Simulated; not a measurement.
Electric field gradients in Si$_{2}$SnGe

Method: DFT LDA, scalar-relativistic, plane waves, PAW. Plane waves to 420 eV; Γ-centred k mesh 12×12×12; Fermi-Dirac smearing of 0.15 eV. No spin polarisation.

The cell, relaxed at this level:
```yaml
crystal:
  lattice:
    - [2.02388, 1.16849, 6.63623]
    - [-2.02388, 1.16849, 6.63623]
    - [0.00000, -2.33698, 6.63623]
  atoms:
    - { symbol: Si, position: [0.00536, 0.00536, 0.00536] }
    - { symbol: Si, position: [0.49521, 0.49521, 0.49521] }
    - { symbol: Sn, position: [0.62446, 0.62446, 0.62446] }
    - { symbol: Ge, position: [0.12497, 0.12497, 0.12497] }
```

The cell was built by swapping an element in a database structure (itself possibly hypothetical) and relaxing; it need not be the stable form of this composition. In a metal these results depend on the k mesh and the smearing. Spin–orbit coupling is left out, which matters for gradients at heavy nuclei.

**Question.** Give V_zz (10²¹ V/m²) and the asymmetry η at each distinct site.

**Answer.**
```
       atom V_zz     η
Si (atom 1)   0.422  0.00
Si (atom 2)  -0.463  0.00
Sn (atom 3)    2.16  0.00
Ge (atom 4)   -2.22  0.00
```

The bands only touch here, so at this level the crystal is a zero-gap semiconductor or semimetal, not an ordinary metal; spin–orbit coupling, left out, can open or move such a gap.

Cost: 1 run of about 0.18 core-minutes, on AMD EPYC 9R45 (Zen 5) (shared hosts).